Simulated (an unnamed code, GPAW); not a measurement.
# Geometry or basis: what sets the conductance of hydroquinonedithiol between two Ir chains, part 3 of 4

Aim: the conductance of hydroquinonedithiol between two Ir chains after relaxation, and whether geometry, basis or functional moves it most.

GPAW 26.7.0 and the unnamed code; unnamed-code plane waves; relaxation of the junction with the lead ends held; PAW set soft_1 (the session's first sound run).

So far. Step 2 (Relaxation): The relaxation lowered the energy of the cell by 2.74 eV.

### 3. Plane waves, PBE (continued)

Level of this step: unnamed-code plane waves; Landauer transmission by layers, zero bias; PAW set soft_1 (unnamed code).

Electrostatic potential energy in the ca plane at fractional y = 0.500, with atoms of Ir and S and H and C and O within 0.2 Å of it. With pseudopotentials it is smooth inside the atoms' cores, unlike the true potential.

Ten even steps from '0' (-59 eV) to '9' (2 eV), each cell a mean:
```
99999999999999999999999999999999999999999999
99999999999999999999999999999999999999999999
99999999999999999999999999999999999999999999
99999999999999999999999999999999999999999999
99999999999999999999999999999999999999999999
99999999999999999999999997677799999999999999
99999999999999999999999962123489999999999999
99999999999999999998899973257899999999999998
99999999999999999984477741278986446899999852
89999999999999999997411420167773232687778720
36899999865578999998511576630264224751014640
03788898510016899987436898720278778730001686
04753357400016765673004888644789999862014899
67510005742357522256335345201699999988788999
98610015898898522268883004534579999999999999
99864468999999876789985347887469999999999999
99999999999999999998652148999999999999999999
99999999999999999997442259999999999999999999
99999999999999999999898899999999999999999999
99999999999999999999999999999999999999999999
99999999999999999999999999999999999999999999
99999999999999999999999999999999999999999999
99999999999999999999999999999999999999999999
99999999999999999999999999999999999999999999
```
Columns run along c (16.0 Å, from fractional 0.30 to 0.67 of the cell; values clipped at the 3rd and 97th percentile), rows up along a (12.6 Å). Atoms in or near the plane, at fractional coordinates: Ir at (0.34, 0.41), Ir at (0.38, 0.49), S at (0.43, 0.41), H at (0.46, 0.64), C at (0.47, 0.47), C at (0.48, 0.58), H at (0.47, 0.27), O at (0.49, 0.29), C at (0.49, 0.39), C at (0.51, 0.61), O at (0.51, 0.71), H at (0.53, 0.73), C at (0.52, 0.42), C at (0.53, 0.53) and more.

ELF in the ca plane at fractional y = 0.500, with atoms of Ir and S and H and C and O within 0.2 Å of it. It is the smooth field of the valence electrons, not physical close to the nuclei.

Ten even steps from '0' (0.00 × 1e-1) to '9' (9.97 × 1e-1), each cell a mean:
```
00000000000000000000000000000000000000000000
00000000000000000000000000000000000000000000
00000000000000000000000000000000000000000000
00000000000000000000000111000000000000000000
00000000000000000000001455421100000000000000
00000000000000000010002688767740011000000001
00000000000000000576300487479941465100000112
10000000011100001899950157665326897410111122
22100000122210001799985544541148887522333235
32110011233321000278844862585465115633444345
53222222245431110014643655773587347635554345
54333343355553354335787311453466676345455344
54344443455553686676226423578631133235553234
43355553345534741477579658514641001123443212
33355553344334643563256138748997200012332110
21234432223213789961126753259999500001221100
01122221111001588624775574005999400000000000
00011111000000243127986787300244100000000000
00000000000000000014556787400000000000000000
00000000000000000000001343200000000000000000
00000000000000000000000000000000000000000000
00000000000000000000000000000000000000000000
00000000000000000000000000000000000000000000
00000000000000000000000000000000000000000000
```
Columns run along c (16.0 Å, from fractional 0.30 to 0.67 of the cell), rows up along a (12.6 Å). Atoms in or near the plane, at fractional coordinates: Ir at (0.34, 0.41), Ir at (0.38, 0.49), S at (0.43, 0.41), H at (0.46, 0.64), C at (0.47, 0.47), C at (0.48, 0.58), H at (0.47, 0.27), O at (0.49, 0.29), C at (0.49, 0.39), C at (0.51, 0.61), O at (0.51, 0.71), H at (0.53, 0.73), C at (0.52, 0.42), C at (0.53, 0.53) and more.

T at the Fermi level is 0.897 of 6 open channels a spin, without spin-orbit coupling, which is large for these atoms.

### 4. GPAW, dzp

The script solves lead and junction separately, takes H and S in the orbital basis, and joins semi-infinite leads through their self-energies; the dzp basis is the working standard.

This step: GPAW LCAO, PAW setups; Landauer transmission from Green's functions with principal layers (ASE), zero bias (GPAW 26.7.0).

The input, run.py:

```python
import json
import numpy as np
from ase import Atoms
from ase.transport.calculators import TransportCalculator
from gpaw import GPAW, FermiDirac
from gpaw.lcao.tools import get_lcao_hamiltonian
from scipy.linalg import eigh

# The junction with lead layers at both ends, along the third cell vector
device = Atoms(
    ['Ir', 'Ir', 'Ir', 'Ir', 'Ir', 'Ir', 'Ir', 'Ir', 'S', 'H', 'C', 'C', 'H', 'O', 'C', 'C', 'O', 'H', 'C', 'C', 'H', 'S', 'Ir', 'Ir', 'Ir', 'Ir', 'Ir', 'Ir', 'Ir', 'Ir'],
    positions=[
        [6.27555, 4.50000, 1.15000],
        [6.27555, 4.50000, 3.45000],
        [6.27555, 4.50000, 5.75000],
        [6.27555, 4.50000, 8.05000],
        [6.27555, 4.50000, 10.35000],
        [6.27555, 4.50000, 12.65000],
        [5.17588, 4.51725, 14.68695],
        [6.08955, 4.51071, 16.78783],
        [5.16358, 4.52329, 18.80618],
        [8.00970, 4.50343, 20.02914],
        [5.87692, 4.51877, 20.43409],
        [7.23495, 4.50917, 20.79521],
        [3.44834, 4.53616, 20.30163],
        [3.57884, 4.53499, 21.27643],
        [4.90951, 4.52520, 21.51391],
        [7.64222, 4.50667, 22.13159],
        [8.97291, 4.49841, 22.36893],
        [9.10353, 4.49769, 23.34372],
        [5.31679, 4.52201, 22.85029],
        [6.67482, 4.51323, 23.21147],
        [4.54202, 4.52642, 23.61632],
        [7.38761, 4.50760, 24.83966],
        [6.45954, 4.50778, 26.85754],
        [7.38202, 4.50206, 28.95517],
        [6.27555, 4.50000, 30.98916],
        [6.27555, 4.50000, 33.28916],
        [6.27555, 4.50000, 35.58916],
        [6.27555, 4.50000, 37.88916],
        [6.27555, 4.50000, 40.18916],
        [6.27555, 4.50000, 42.48916]],
    cell=[[12.55111, 0.0, 0.0], [0.0, 9.0, 0.0], [0.0, 0.0, 43.63916]],
    pbc=True)

# One principal layer of the lead: the first 5 atoms of the device
lead = Atoms(
    ['Ir', 'Ir', 'Ir', 'Ir', 'Ir'],
    positions=[
        [6.27555, 4.50000, 1.15000],
        [6.27555, 4.50000, 3.45000],
        [6.27555, 4.50000, 5.75000],
        [6.27555, 4.50000, 8.05000],
        [6.27555, 4.50000, 10.35000]],
    cell=[[12.55111, 0.0, 0.0], [0.0, 9.0, 0.0], [0.0, 0.0, 11.5]],
    pbc=True)

settings = dict(mode='lcao', basis='dzp', xc='PBE', h=0.18,
                occupations=FermiDirac(0.1), maxiter=250,
                mixer=dict(beta=0.1, nmaxold=8, weight=100.0),
                convergence=dict(density=0.0001))
energies = np.arange(-2, 2 + 1e-9, 0.025)
eta = 0.0001
n1, n2 = 1, 1
# k and -k transmit alike, so half of the mesh across the current serves
mesh = [(i, j) for i in range(n1) for j in range(n2) if (i, j) <= (-i % n1, -j % n2)]
weights = np.array([1 if (i, j) == (-i % n1, -j % n2) else 2 for i, j in mesh]) / (n1 * n2)

# [... helper functions left out ...]
fermi_lead = ground_state(lead, (1, 1, 10), 'lead.txt')
fermi_device = ground_state(device, (1, 1, 2), 'device.txt')
# [... loop over the mesh left out, but for ...]
        # Shift the lead onto the potential of the device's first layer
        shift = ((H[:, 0, 0] - H0[:, 0, 0]) / S0[0, 0]).real.mean()
# [...]
kT = 8.617333e-5 * 300
bias = [0.1, 0.2, 0.5, 1.0, 1.5, 2.0]
# [... integrals and printing left out ...]
```

On the command line:

```sh
> OMP_NUM_THREADS=1 OPENBLAS_NUM_THREADS=1 python run.py
```

Numbers of over 12 decimals in the logs are rounded to 6 here.

Output:

```text
basis functions: device 582, principal layer 135
Fermi level: lead -4.3092 eV, device -4.0267 eV; lead shifted by -0.0082 eV
largest coupling past the next layer 1.48e-06 eV, largest misfit of the first layer 0.138 eV
  E-E_F (eV)   T (one spin)  [channel counts left out]
    -2.000    8.9336e-01
    -1.975    8.7827e-01
    -1.950    8.6523e-01
    -1.925    8.5473e-01
    -1.900    8.4716e-01
    -1.875    8.4291e-01
    -1.850    8.4232e-01
    -1.825    8.4575e-01
    -1.800    8.5352e-01
    -1.775    8.6585e-01
    -1.750    8.8278e-01
    -1.725    9.0400e-01
    -1.700    9.2860e-01
    -1.675    9.5471e-01
    -1.650    9.7893e-01
    -1.625    9.9597e-01
[...]
1.825    2.0098e-03
     1.850    1.8088e-03
     1.875    1.5904e-03
     1.900    1.3499e-03
     1.925    1.0723e-03
     1.950    9.6479e-04
     1.975    9.2659e-04
     2.000    9.0142e-04
conductance at 300 K: 0.91249 G0 a cell; thermopower 1.293 uV/K
current from the zero-bias T(E) at 0.1 V: 7.0999 uA
current from the zero-bias T(E) at 0.2 V: 14.334 uA
current from the zero-bias T(E) at 0.5 V: 35.475 uA
current from the zero-bias T(E) at 1.0 V: 60.2 uA
current from the zero-bias T(E) at 1.5 V: 80.22 uA
current from the zero-bias T(E) at 2.0 V: 81.608 uA
```

This step gave:

```
conductance                                    : 0.9125 G₀
largest coupling past the next principal layer : 1.48e-6 eV
largest misfit of the first principal layer    : 0.1382 eV
shift that aligns the lead                     : -0.008236 eV
basis functions of the junction                : 582
basis functions of a principal layer           : 135
transmission at the Fermi level (one spin)     : 0.8984
```

One spin. The transmission, zone mean by energy, zero at the Fermi level:

```
energy (eV)  transmission, zone mean
     -2.000                    0.893
     -1.900                    0.847
     -1.800                    0.854
     -1.700                    0.929
     -1.600                    0.999
     -1.500                    0.744
     -1.400                    0.322
     -1.300                   0.0933
     -1.200                   0.0293
     -1.100                   0.0148
     -1.000                   0.0118
     -0.900                   0.0136
     -0.800                   0.0286
     -0.700                    0.398
     -0.650                    0.997
     -0.600                    0.532
     -0.500                    0.310
     -0.400                    0.342
     -0.300                    0.559
     -0.200                    0.918
     -0.150                    0.996
     -0.100                    0.978
      0.000                    0.898
      0.100                    0.979
      0.200                    0.892
      0.275                    0.996
      0.300                    0.987
      0.400                    0.731
      0.500                    0.751
      0.575                    0.997
      0.600                    0.899
      0.700                    0.177
      0.800                   0.0438
      0.900                   0.0173
      1.000                  0.00945
      1.100                  0.00641
      1.200                  0.00505
      1.300                  0.00438
      1.400                  0.00400
      1.500                  0.00369
      1.600                  0.00333
      1.700                  0.00284
      1.800                  0.00220
      1.900                  0.00135
      2.000                   9.0e-4
```

Not self-consistent under bias; the bias window is split evenly. Current through one cell, from the zero-bias transmission against bias:

```
bias (V)  current through one cell, from the zero-bias transmission (μA)
   0.100                                                            7.10
   0.200                                                            14.3
   0.500                                                            35.5
   1.000                                                            60.2
   1.500                                                            80.2
   2.000                                                            81.6
```

Table of transmission of the three most open eigenchannels by energy, zero at the Fermi level:

```
energy (eV)  channel 1  channel 2  channel 3
     -2.000      0.883    0.00920     6.5e-4
     -1.900      0.838    0.00830     5.6e-4
     -1.800      0.848    0.00526     6.6e-4
     -1.700      0.925    0.00232     9.8e-4
     -1.600      0.996    0.00158     7.4e-4
     -1.500      0.743     8.6e-4     1.8e-4
     -1.400      0.322     5.9e-4     2.7e-5
     -1.300     0.0909    0.00236     4.1e-5
     -1.200     0.0269    0.00232     7.2e-5
     -1.100     0.0119    0.00286     8.8e-5
     -1.000    0.00691    0.00482     1.0e-4
     -0.900     0.0107    0.00281     1.2e-4
     -0.800     0.0259    0.00253     1.5e-4
     -0.700      0.349     0.0484     2.0e-4
     -0.600      0.489     0.0418     2.9e-4
     -0.500      0.291     0.0190     4.4e-4
     -0.400      0.333    0.00795     6.6e-4
     -0.300      0.554    0.00405     8.3e-4
     -0.200      0.915    0.00264     8.5e-4
     -0.100      0.975    0.00204     6.8e-4
      0.000      0.896    0.00174     4.6e-4
      0.100      0.977    0.00190     1.9e-4
      0.200      0.891     5.1e-4     2.0e-4
      0.300      0.986     9.5e-4     5.1e-5
      0.400      0.730    0.00133     2.1e-5
      0.500      0.750    0.00164     1.1e-5
      0.600      0.897    0.00189     5.9e-6
      0.700      0.175    0.00203     3.1e-6
      0.800     0.0418    0.00204     1.2e-6
      0.900     0.0156    0.00169     1.3e-7
      1.000    0.00773    0.00172     7.7e-8
      1.100    0.00459    0.00182     7.0e-8
      1.200    0.00310    0.00195     1.0e-7
      1.300    0.00230    0.00208     2.0e-7
      1.400    0.00217    0.00183     4.5e-7
      1.500    0.00216    0.00153     1.1e-6
      1.600    0.00202    0.00131     2.4e-6
      1.700    0.00175    0.00108     5.1e-6
      1.800    0.00143     7.6e-4     8.4e-6
      1.900    0.00113     2.1e-4     5.0e-6
      2.000     9.0e-4    1.1e-11          0
```

At the Fermi level T is 0.898 against 0.897 in plane waves. Couplings past the next layer reach 1.5e-6 eV, small enough to drop; the matrix elements of the cell's first layer differ from the bulk lead's by up to 0.14 eV. That layer keeps its own values in the calculation, and only beyond it is the lead taken as perfect. The Fermi levels of lead and junction count from different zeros of potential, one for each periodic cell; with both set to zero, the small remaining shift is what aligns them. Without spin-orbit coupling, which is large for these atoms, channel counts and T are those of the scalar-relativistic bands. By hand: G = 0.9125 × 77.48 μS = 70.7 μS, a resistance of 14.1 kΩ; at 0.1 V a linear junction would pass 7.07 μA, and the integral over the bias window gives 7.10 μA.

### 5. GPAW, szp: basis = "szp(dzp)"

The second zeta is dropped, the polarisation orbitals stay.

Changes to run.py since step 4:

```diff
@@ -57,3 +57,3 @@
 
-settings = dict(mode='lcao', basis='dzp', xc='PBE', h=0.18,
+settings = dict(mode='lcao', basis='szp(dzp)', xc='PBE', h=0.18,
                 occupations=FermiDirac(0.1), maxiter=250,
```

Output:

```text
basis functions: device 346, principal layer 75
Fermi level: lead -4.0263 eV, device -3.9298 eV; lead shifted by -0.0044 eV
largest coupling past the next layer 1.48e-06 eV, largest misfit of the first layer 0.148 eV
  E-E_F (eV)   T (one spin)  [channel counts left out]
    -2.000    9.9134e-01
    -1.975    9.9341e-01
    -1.950    9.9650e-01
[...]
1.975    1.1463e-03
     2.000    1.1210e-03
conductance at 300 K: 0.90431 G0 a cell; thermopower -0.2021 uV/K
current from the zero-bias T(E) at 0.1 V: 7.0471 uA
current from the zero-bias T(E) at 0.2 V: 14.261 uA
current from the zero-bias T(E) at 0.5 V: 35.08 uA
current from the zero-bias T(E) at 1.0 V: 59.044 uA
current from the zero-bias T(E) at 1.5 V: 70.85 uA
current from the zero-bias T(E) at 2.0 V: 77.95 uA
```

Numbers from this step:

| Property | Result |
| --- | --- |
| conductance | 0.9043 G₀ |
| largest misfit of the first principal layer | 0.1484 eV |
| shift that aligns the lead | -0.004423 eV |
| basis functions of the junction | 346 |
| basis functions of a principal layer | 75 |
| transmission at the Fermi level (one spin) | 0.8856 |

The conductance, 0.904 G₀, lies 0.9 % below that of the dzp run.

### 6. GPAW, sz: basis = "sz(dzp)"

One function for each valence shell of the setup, as for a first survey of a large system.

Changes to run.py since step 5:

```diff
@@ -57,3 +57,3 @@
 
-settings = dict(mode='lcao', basis='szp(dzp)', xc='PBE', h=0.18,
+settings = dict(mode='lcao', basis='sz(dzp)', xc='PBE', h=0.18,
                 occupations=FermiDirac(0.1), maxiter=250,
```

Output:

```text
basis functions: device 236, principal layer 60
Fermi level: lead -4.0383 eV, device -3.9715 eV; lead shifted by -0.0012 eV
largest coupling past the next layer 1.47e-06 eV, largest misfit of the first layer 0.088 eV
  E-E_F (eV)   T (one spin)  channels
    -2.000    9.1225e-01    4.0000
    -1.975    8.7013e-01    4.0000
    -1.950    8.1642e-01    4.0000
[...]
1.975    5.7684e-04    1.0000
     2.000    5.6290e-04    1.0000
conductance at 300 K: 0.95947 G0 a cell; thermopower 0.8131 uV/K
current from the zero-bias T(E) at 0.1 V: 7.4376 uA
current from the zero-bias T(E) at 0.2 V: 14.78 uA
current from the zero-bias T(E) at 0.5 V: 33.256 uA
current from the zero-bias T(E) at 1.0 V: 54.963 uA
current from the zero-bias T(E) at 1.5 V: 60.765 uA
current from the zero-bias T(E) at 2.0 V: 66.626 uA
```

This step gave:

```
conductance                                    : 0.9595 G₀
largest coupling past the next principal layer : 1.47e-6 eV
largest misfit of the first principal layer    : 0.08806 eV
shift that aligns the lead                     : -0.001176 eV
basis functions of the junction                : 236
basis functions of a principal layer           : 60
transmission at the Fermi level (one spin)     : 0.9498
```

The conductance, 0.959 G₀, lies 5.1 % above that of the dzp run.

### 7. revPBE in the dzp basis: xc = "revPBE"

Back in the dzp basis, the functional changes from PBE to revPBE, to set the spread between functionals beside that between bases.

Changes to run.py since step 6:

```diff
@@ -57,3 +57,3 @@
 
-settings = dict(mode='lcao', basis='sz(dzp)', xc='PBE', h=0.18,
+settings = dict(mode='lcao', basis='dzp', xc='revPBE', h=0.18,
                 occupations=FermiDirac(0.1), maxiter=250,
```

Output:

```text
basis functions: device 582, principal layer 135
Fermi level: lead -4.2216 eV, device -3.9401 eV; lead shifted by -0.0089 eV
largest coupling past the next layer 1.47e-06 eV, largest misfit of the first layer 0.137 eV
  E-E_F (eV)   T (one spin)  [channel counts left out]
    -2.000    8.8808e-01
    -1.975    8.7333e-01
    -1.950    8.6073e-01
[...]
1.975    9.1206e-04
     2.000    8.8360e-04
conductance at 300 K: 0.91824 G0 a cell; thermopower 0.5199 uV/K
current from the zero-bias T(E) at 0.1 V: 7.1501 uA
current from the zero-bias T(E) at 0.2 V: 14.44 uA
current from the zero-bias T(E) at 0.5 V: 35.593 uA
current from the zero-bias T(E) at 1.0 V: 60.594 uA
current from the zero-bias T(E) at 1.5 V: 80.87 uA
current from the zero-bias T(E) at 2.0 V: 82.329 uA
```

Numbers from this step:

```
conductance                                 : 0.9182 G₀
largest misfit of the first principal layer : 0.1371 eV
shift that aligns the lead                  : -0.008877 eV
basis functions of the junction             : 582
basis functions of a principal layer        : 135
transmission at the Fermi level (one spin)  : 0.9025
```

One spin. The transmission, zone mean by energy, zero at the Fermi level:

energy (eV), transmission, zone mean and a bar:
```
   -2.000      0.888 ###########################
   -1.900      0.844 #########################
   -1.800      0.853 ##########################
   -1.700      0.932 ############################
   -1.625      0.997 ##############################
   -1.600      0.997 ##############################
   -1.500      0.721 ######################
   -1.400      0.304 #########
   -1.300      0.086 ###
   -1.200      0.027 #
   -1.100      0.014 
   -1.000      0.011 
   -0.900      0.013 
   -0.800      0.031 #
   -0.700      0.477 ##############
   -0.675      0.965 #############################
   -0.600      0.515 ###############
   -0.500      0.313 #########
   -0.400      0.348 ##########
   -0.300      0.569 #################
   -0.200      0.922 ############################
   -0.150      0.997 ##############################
   -0.100      0.978 #############################
    0.000      0.903 ###########################
    0.100      0.973 #############################
    0.200      0.886 ###########################
    0.275      0.995 ##############################
    0.300      0.991 ##############################
    0.400      0.745 ######################
    0.500      0.757 #######################
    0.575      0.997 ##############################
    0.600      0.906 ###########################
    0.700      0.182 #####
    0.800      0.044 #
    0.900      0.017 
    1.000      0.009 
    1.100      0.006 
    1.200      0.005 
    1.300      0.004 
    1.400      0.004 
    1.500      0.004 
    1.600      0.003 
    1.700      0.003 
    1.800      0.002 
    1.900      0.001 
    2.000      0.001
```

The conductance, 0.918 G₀, lies 0.6 % above that of the dzp run.

(Part 3 of 4 ends here.)

[Logs are printed without paths, hosts, clocks, repeated set-up lines and the standing remarks that a program may print on its own settings, such as how far it seeks lower states.]

[Hosts, paths, dates, database ids (printed as entryN), source tags and the programs' standing remarks are cut or masked in the printed files.]
